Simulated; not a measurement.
These are results of an electronic-structure code, DFT PBE, scalar-relativistic, plane waves, PAW, not measurements. Settings: cutoff 420 eV, Γ-centred meshes spaced at most about 0.3 Å⁻¹, and about 0.25 Å⁻¹ or finer for metals (2π included), Gaussian smearing. Spin is collinear in cells that carry moments; the others ran without spin or lost their moments.

All energies are static (0 K, no zero-point motion).

Question: Which of these relaxed structures of NbTe8Mo3 is the lowest in energy?
A.
(no moments)
```
Nb Te Mo
1.0
     3.55083    0.00000    0.00000
    -1.77541    3.07511    0.00000
     0.00000    0.00000   31.41654
Nb Te Mo
1 8 3
Direct
  0.00000 0.00000 0.00000
  0.66667 0.33333 0.19498
  0.66667 0.33333 0.44142
  0.66667 0.33333 0.68785
  0.66667 0.33333 0.93924
  0.33333 0.66667 0.06076
  0.33333 0.66667 0.31215
  0.33333 0.66667 0.55858
  0.33333 0.66667 0.80502
  0.00000 0.00000 0.25358
  0.00000 0.00000 0.50000
  0.00000 0.00000 0.74642
```

B.
(parallel moments up to 0.3 μB)
```
Nb Te Mo
1.0
     3.58473    0.00000    0.00000
    -1.79237    3.10447    0.00000
     0.00000    0.00000   34.60570
Nb Te Mo
1 8 3
Cartesian
  0.0000 0.0000 0.0000
  0.0000 2.0696 6.8620
  0.0000 2.0696 15.5054
  0.0000 2.0696 24.1486
  0.0000 2.0696 32.7153
  0.0000 2.0696 1.8904
  0.0000 2.0696 10.4571
  0.0000 2.0696 19.1003
  0.0000 2.0696 27.7437
  0.0000 0.0000 8.6595
  0.0000 0.0000 17.3028
  0.0000 0.0000 25.9462
```

C.
(no moments)
```
Nb Te Mo
1.0
     7.11119    0.00000    0.00000
    -3.55560    6.15847    0.00000
     0.00000    0.00000    7.97324
Nb Te Mo
1 8 3
Cartesian
  0.0000 0.0000 0.0000
  0.0000 4.1056 6.1533
  1.8001 1.0393 6.1123
  3.5556 4.0799 6.1123
  5.3111 1.0393 6.1123
  -1.7555 5.1192 1.8610
  0.0000 2.0786 1.8610
  1.7555 5.1192 1.8610
  3.5556 2.0528 1.8199
  -1.7778 3.0792 0.0000
  1.7778 3.0792 0.0000
  3.5556 0.0000 0.0000
```

Answer: B. The next of these, C, lies 113 meV/atom higher. Forms: B P-6m2; C P-3m1; A P-3m1. Counting Te atoms around Mo and Nb (those within 1.25 times the shortest such distance or 1.15 times the sum of covalent radii): B has Nb 6, Mo 6; C has Nb 6, Mo 6; A has Nb 6, Mo 6. All come from invented guesses. Shaken at random and relaxed again, B came back.

For metals, differences of a few meV/atom aren't resolved. Weakly bound directions are ill-defined at this level, which has no dispersion term (P-6m2, P-3m1 at 29.1 Å³/atom, P-3m1 at 28.6 Å³/atom), and this can change margins and order among such cells. Spin–orbit coupling, which can matter for Te, is left out. The magnetic state reached may not be the lowest. Cells without such a test can be saddle points. Some candidate types were left out of the draw beforehand, so a known form may be missing.
